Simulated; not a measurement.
Nb, diamond: geometry optimisation

Method: DFT, BLYP, plane waves (420 eV) with PAW, scalar-relativistic. The PAW files were generated under PBE, with cores re-solved for the functional.

k-point mesh 9×9×9, Fermi-Dirac smearing 0.1 eV, no spin polarisation. Cell and atoms relax.

Starting structure:

```xyz
2
Lattice="0.0000 2.8951 2.8951 2.8951 0.0000 2.8951 2.8951 2.8951 0.0000" Properties=species:S:1:pos:R:3 pbc="T T T"
Nb    0.7238    0.7238    0.7238
Nb    5.0665    5.0665    5.0665
```

**Question.** What cell does the relaxation end in?

**Answer.** Fd-3m with a = 6.044 Å; 27.59 Å³ per atom against 24.27 at the start (13.7 %).

**Question.** How much energy does the relaxation gain?

**Answer.** 88.9 meV per atom.

Path of the relaxation (the plane waves are chosen anew near the end, which can shift the energy a little):

```tsv
step	E − E(final) (meV/atom)	V (Å³/atom)	P (GPa)	max force (eV/Å)
0	88.86	24.266	9.49	0.000
1	0.84	27.852	-0.52	0.000
2	0.42	27.640	-0.09	0.000
3	0.40	27.594	0.00	0.000
4	0.00	27.594	0.02	0.000
```

Time and hardware: the BLYP relaxation behind this (2 atoms in its input) took 5.5 s on 2 threads (processor not recorded). The program was a development build.
